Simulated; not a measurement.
The calculation used DFT PBE, scalar-relativistic, plane waves, PAW. Settings: cutoff 420 eV, Γ-centred meshes spaced at most about 0.3 Å⁻¹ (2π included), Gaussian smearing. No spin polarisation.

Temperature and zero-point effects are left out.

Two relaxed structures of ZnCd2S3:

A.

```
Zn Cd S
1.0
     4.06710    0.00000    0.00000
    -2.03355    3.52221    0.00000
     0.00000    0.00000   20.12254
Zn Cd S
2 4 6
Direct
  0.33333 0.66667 0.00153
  0.66667 0.33333 0.50153
  0.33333 0.66667 0.33993
  0.33333 0.66667 0.66551
  0.66667 0.33333 0.16551
  0.66667 0.33333 0.83993
  0.33333 0.66667 0.11852
  0.33333 0.66667 0.46721
  0.33333 0.66667 0.79230
  0.66667 0.33333 0.29230
  0.66667 0.33333 0.61852
  0.66667 0.33333 0.96721
```

B.

```
Zn Cd S
1.0
     6.11813   -3.53306    0.00000
     6.11813    3.53306    0.00000
     0.00000    0.00000    6.63254
Zn Cd S
2 4 6
Direct
  0.16024 0.83976 0.99645
  0.83976 0.16024 0.49645
  0.83330 0.49325 0.99586
  0.50675 0.16670 0.99586
  0.16670 0.50675 0.49586
  0.49325 0.83330 0.49586
  0.83368 0.48025 0.60906
  0.51975 0.16632 0.60906
  0.14641 0.85359 0.63872
  0.16632 0.51975 0.10906
  0.85359 0.14641 0.13872
  0.48025 0.83368 0.10906
```

Task: Which would you expect to be lower, and how large is the difference?

Result: B is lower, by 24 meV/atom. A has Zn and Cd ordered on wurtzite sites, space group P6_3mc (No. 186), 24.0 Å³/atom and a gap of 1.22 eV on its mesh; B has Zn and Cd ordered on wurtzite sites, space group Cmc2_1 (No. 36), 23.9 Å³/atom and a gap of 1.35 eV. In A, Zn has 4 S at 2.35–2.45 Å; Cd on its first site is surrounded by 4 S at 2.54–2.56 Å; around S on its first site lie 1 Zn at 2.35 Å and 3 Cd at 2.53 Å; 3 more sites not described. In B, around Zn lie 4 S at 2.36–2.37 Å; Cd is surrounded by 4 S at 2.56–2.57 Å; S on a site of symmetry 1 is surrounded by 1 Zn at 2.36 Å and 3 Cd at 2.56–2.57 Å; 1 more site not described. Both come from invented guesses. Shaken at random and relaxed again, B came back. Checks on B: no imaginary mode at Γ (other wave vectors untested).

Kohn–Sham gaps at this level usually fall short of measured ones. Cells without such a test can be saddle points.
